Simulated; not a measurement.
Level of theory: DFT PBE, scalar-relativistic, plane waves, PAW. Cutoff 420 eV, Γ-centred meshes of about 0.25 Å⁻¹ or finer for metals and 0.3 Å⁻¹ for insulators (2π included), Gaussian smearing. No spin polarisation.

All energies are static (0 K, no zero-point motion).

Compare these two cells of BiN, each relaxed at this level.

A.

```xyz
2
Lattice="0.0000 2.5727 2.5727 2.5727 0.0000 2.5727 2.5727 2.5727 0.0000" Properties=species:S:1:pos:R:3 pbc="T T T"
Bi    2.5727    2.5727    2.5727
N     0.0000    0.0000    0.0000
```

B.

```xyz
8
Lattice="5.6247 0.0000 0.0000 0.0000 5.6247 0.0000 0.0000 0.0000 10.7190" Properties=species:S:1:pos:R:3 pbc="T T T"
Bi    2.8123    0.0000    0.0000
Bi    0.0000    2.8123    0.0000
Bi    2.8123    2.8123    9.1485
Bi    2.8123    2.8123    1.5705
N     3.3635    0.0000    5.3595
N     2.2612    0.0000    5.3595
N     0.0000    3.3635    5.3595
N     0.0000    2.2612    5.3595
```

Question: Which form is favoured at zero pressure, and by what margin per atom?

Answer: B is lower, by 0.58 eV/atom. A has the rock salt type, space group Fm-3m (No. 225), 17.0 Å³/atom and a gap of 0.17 eV on its mesh; B has space group P4/mmm (No. 123), 42.4 Å³/atom and no gap. Counting N atoms around Bi (those within 1.25 times the shortest such distance or 1.15 times the sum of covalent radii; the shortest distance is added where it is long for a bond; a slash parts the counts of unlike sites), A has Bi 6 and B has Bi 8 from 4.8 Å/4+8 from 5.4 Å. B holds N–N pairs as short as in free N₂ molecules (shortest 1.10 Å); in A the shortest N–N distance is 3.64 Å. Even the lower one lies +0.22 eV/atom against the reference forms of the elements (uncorrected), so neither is stable at this level. Both come from trial cells of a structure search.

No dispersion correction is applied, so the spacing and binding between layers, chains or molecules are poorly described (P4/mmm), and this can change margins and order among such cells. These runs have no spin–orbit coupling, which can matter for Bi. Kohn–Sham gaps at this level usually fall short of measured ones. The missing spin–orbit coupling can work the other way here. Small gaps are read on the mesh alone, and bands can cross between its points. B has imaginary phonons (to 105i cm⁻¹), so it is a saddle point at this level. Other cells relaxed within their symmetry can be saddle points.

Wall time of the runs, where recorded: PBE cell relaxation (2 runs, 2 to 8 atoms), 8.9 to 62 s each on one thread; PBE phonon run, 7.7 min on 3 threads. They ran on Arm Neoverse V1. Launch command of the longest: `dft run input.yaml --threads 3 --pin off --max-ram 7680MiB --backend cpu --events-out ev --progress --plain --runs-dir out`. Each time covers all that its run computed. The hosts were shared, so the times are rough. The program was a development build.
